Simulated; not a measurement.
Wurtzite GaSb at its r2SCAN geometry. The base run uses HSE06 on a modest mesh; each further run changes one setting, sensibly or not. Doubtful ones may also carry a cap on iterations. All numbers are computed, and spin polarisation is off unless an edit sets a moment.

Base input:
```yaml
crystal:
  lattice:
    - [4.3236388108, 0.0, 0.0]
    - [-2.1618194054, 3.7443810469, 0.0]
    - [0.0, 0.0, 7.1199593586]
  atoms:
    - { symbol: Ga, position: [0.3333333333, 0.6666666667, 0.0004501398] }
    - { symbol: Ga, position: [0.6666666667, 0.3333333333, 0.5004501398] }
    - { symbol: Sb, position: [0.3333333333, 0.6666666667, 0.3745498602] }
    - { symbol: Sb, position: [0.6666666667, 0.3333333333, 0.8745498602] }
kpoints:
  mp_grid: { grid: [6, 6, 2] }
hamiltonian:
  xc: hse06
scf:
  occupations: { method: fermi_dirac, width: 0.02 }
  n_extra_bands: 5
output:
  forces: true
  stress: true
  eigenvalues: true
  write_density: true
  write_potential: true
  elf: true
  volumetric_format: npy
```

Base results:
```
Basis set: ecut = 420 eV, 2249 PW (Γ)
Symmetry: 12 space group operations
Space group: P63mc (ITA 186)
k-points: 14 of 72
Exchange kernel: α = 0.2500, screened, ω = 0.2079 Å⁻¹, Wigner–Seitz truncation, v(0) = 1037.7356 eV·Å³, q-mesh 6×6×2
hybrid SCF converged: 2 outer / 11 inner (+7 warm-up)
Free energy (F): -20545.309273 eV
Fermi energy:    7.754732 eV
--- Forces (eV/Å), atoms counted from 1 ---
  atom   1  Ga      0.00000      0.00000      0.00224
  atom   2  Ga      0.00000      0.00000      0.00224
  atom   3  Sb      0.00000      0.00000    -0.00223
  atom   4  Sb      0.00000      0.00000    -0.00223
--- Stress (GPa, compression-positive) ---
        0.208185       0.000000       0.000000
        0.000000       0.208185       0.000000
        0.000000       0.000000      -0.056502
  P = ⅓ Tr σ = 0.1200 GPa (1.200 kbar)
```
The gap over this mesh is 0.699 eV.

Run as `dft run input.yaml --threads 4 --pin off --max-ram 3686MiB --backend cpu --events-out ev --progress --plain --runs-dir out`.

Q: These lines are set or replaced. What follows?
```yaml
scf:
  exx: { ecutfock_ratio: 2 }
```

A: Energy, stress and gap stay within 1 meV an atom, 0.1 GPa and 0.005 eV of the base. The result hardly depends on this setting here.

Q: What happens with this change?
```yaml
crystal:
  symmetry: { detect: false }
```

A: It was cut off at its time limit, after 21 iterations (the base needs 18).
Lines that differ from the base's log, and the results:
```
Warning: a hybrid functional in a run whose symmetry group does not fold −k onto k at every point of the mesh […]
Symmetry: 1 space group operations
k-points: 72
[warm-up without exact exchange]
SCF iter   1: HF=-20535.590739 eV  Δρ=1.22e-3  dr2=2.80e-3
SCF iter   2: HF=-20535.592357 eV  Δρ=4.64e-4  dr2=2.90e-4
SCF iter   3: HF=-20535.592539 eV  Δρ=2.48e-4  dr2=6.53e-5
SCF iter   4: HF=-20535.592635 eV  Δρ=6.91e-5  dr2=4.18e-6
SCF iter   5: HF=-20535.592644 eV  Δρ=1.95e-5  dr2=3.66e-7
SCF iter   6: HF=-20535.592645 eV  Δρ=7.02e-6  dr2=3.76e-7
SCF iter   7: HF=-20535.592645 eV  Δρ=1.89e-6  dr2=5.38e-9
SCF iter   8: HF=-20535.592645 eV  Δρ=1.05e-6  dr2=7.79e-10
SCF iter   9: HF=-20535.592645 eV  Δρ=3.18e-7  dr2=7.91e-11
SCF 1 converged in 9 iterations: F = -20535.592645 eV  dr2 = 7.91e-11
[exact exchange on]
SCF iter   1: HF=-20545.316343 eV  Δρ=1.16e-2  dr2=5.63e-2
SCF iter   2: HF=-20545.308106 eV  Δρ=4.18e-3  dr2=8.46e-3
SCF iter   3: HF=-20545.309444 eV  Δρ=1.53e-3  dr2=9.35e-4
SCF iter   4: HF=-20545.309607 eV  Δρ=3.66e-4  dr2=7.96e-5
SCF iter   5: HF=-20545.309566 eV  Δρ=4.50e-5  dr2=1.06e-5
SCF iter   6: HF=-20545.309563 eV  Δρ=2.45e-5  dr2=3.60e-6
SCF 2 stopped early in 6 iterations: F = -20545.309560 eV  dr2 = 3.60e-6
hybrid outer 1: dexx = +2.334e-2 eV, tail = 1.11e-4 eV
SCF iter   1: HF=-20545.309270 eV  Δρ=3.03e-5  dr2=2.56e-6
SCF iter   2: HF=-20545.309274 eV  Δρ=2.63e-5  dr2=1.78e-6
SCF iter   3: HF=-20545.309273 eV  Δρ=1.29e-5  dr2=3.05e-7
SCF iter   4: HF=-20545.309273 eV  Δρ=4.55e-6  dr2=9.46e-8
SCF iter   5: HF=-20545.309273 eV  Δρ=1.22e-6  dr2=1.06e-9
SCF iter   6: HF=-20545.309273 eV  Δρ=5.36e-7  dr2=1.79e-10
SCF 3 converged in 6 iterations: F = -20545.309273 eV  dr2 = 1.79e-10
hybrid outer 2: dexx = +2.016e-6 eV, tail = 3.76e-8 eV, Δε = 2.65e-3 eV, ΔF = 4.78e-3 eV/Å
```

Q: The input is altered as follows. How does the run end?
```yaml
hamiltonian:
  xc: { exchange: pbe, correlation: pbe, exx: { coeff: 0.2, omega: 0.3 } }
```

A: That is 20 % exact exchange, screened with ω = 0.3 1/Å, against HSE06's 25 % screened at 0.208 1/Å. The mean stress moves by +0.5 GPa and the gap on the mesh by -0.227 eV (to 0.472). Totals of different functionals aren't comparable.
```
Exchange kernel: α = 0.2000, screened, ω = 0.3000 Å⁻¹, Wigner–Seitz truncation, v(0) = 502.4533 eV·Å³, q-mesh 6×6×2
hybrid SCF converged: 2 outer / 12 inner (+8 warm-up)
Free energy (F): -20543.280784 eV
Fermi energy:    7.761970 eV
--- Forces (eV/Å), atoms counted from 1 ---
  atom   1  Ga      0.00000      0.00000      0.00392
  atom   2  Ga      0.00000      0.00000      0.00392
  atom   3  Sb      0.00000      0.00000    -0.00394
  atom   4  Sb      0.00000      0.00000    -0.00394
--- Stress (GPa, compression-positive) ---
        0.746670       0.000000       0.000000
        0.000000       0.746670       0.000000
        0.000000       0.000000       0.488470
  P = ⅓ Tr σ = 0.6606 GPa (6.606 kbar)
--- Band table (eV; the first three rows and the last of 14) ---
  k-point 0: bands = […, 0.7204, 6.1830, 6.1830, 7.3274, 7.5239, 7.5239, 7.9962, 8.0050, 10.4245, 10.4245, …]
  k-point 1: bands = […, 3.2168, 3.2168, 6.7400, 6.7400, 6.7400, 6.7400, 8.6911, 8.6911, 11.3057, 11.3057, …]
  k-point 2: bands = […, 0.7697, 4.4640, 5.1662, 5.7011, 6.9027, 7.1172, 8.9915, 9.4534, 10.7988, 11.0201, …]
  k-point 13: bands = […, 0.4700, 0.4700, 3.7251, 3.7251, 5.7021, 5.7021, 9.2677, 9.2677, 11.8988, 11.8988, …]
```

Q: The input is altered as follows. How does the run end?
```yaml
basis:
  ecutwfc: 200
```

A: 713 plane waves in place of 2249. The free energy moves by +9354 meV an atom, the mean stress by +5.1 GPa and the gap on the mesh by -0.522 eV (to 0.178). The basis is too small: these are errors of the cutoff.
```
Warning: basis.ecutwfc = 200 eV is below the records' recommended 420 eV, and the density's cutoff is lower with it unless basis.ecutrho_ratio is high enough to keep the records' density cutoff: compare with a run at a higher cutoff
Basis set: ecut = 200 eV, 713 PW (Γ)
hybrid SCF converged: 3 outer / 16 inner (+9 warm-up)
Free energy (F): -20507.893837 eV
Internal energy: -20507.893738 eV  (E = F + TS)
E sigma→0 (E₀):  -20507.893787 eV
Entropy (-TS):   -0.000100 eV (-0.025 meV/atom)
Fermi energy:    7.545158 eV
--- Forces (eV/Å), atoms counted from 1 ---
  atom   1  Ga      0.00000      0.00000      0.16440
  atom   2  Ga      0.00000      0.00000      0.16440
  atom   3  Sb      0.00000      0.00000    -0.16439
  atom   4  Sb      0.00000      0.00000    -0.16439
--- Stress (GPa, compression-positive) ---
        4.749890       0.000000       0.000000
        0.000000       4.749890       0.000000
        0.000000       0.000000       6.096793
  P = ⅓ Tr σ = 5.1989 GPa (51.989 kbar)
--- Band table (eV; the first three rows and the last of 14) ---
  k-point 0: bands = […, 0.2712, 6.0674, 6.0674, 7.2242, 7.4493, 7.4493, 7.6270, 7.8625, 10.5659, 10.5659, …]
  k-point 1: bands = […, 2.8250, 2.8250, 6.6193, 6.6193, 6.6193, 6.6193, 8.5670, 8.5670, 11.4772, 11.4772, …]
  k-point 2: bands = […, 0.3030, 4.2367, 4.8106, 5.5572, 6.7751, 6.9890, 8.9364, 9.3354, 10.8343, 11.1498, …]
  k-point 13: bands = […, -0.0093, -0.0093, 3.4720, 3.4720, 5.5043, 5.5043, 9.2293, 9.2293, 12.0503, 12.0503, …]
```

No spin-orbit coupling is included; it can move band edges with weight on the heavy atoms by tenths of an eV.

The program warns that its thresholds are loose for a hybrid's stress.

The meshes of the hybrids are coarse, so their gaps aren't converged to the digits shown.

Timing: 5 timed runs behind this (inputs of 4 atoms; 1 unconverged or failed) lasted 13 s to 2.6 min of wall time each (median 28 s), on 4 threads (processor not recorded). For example: HSE06 single point, 29 s. The program was a development build.
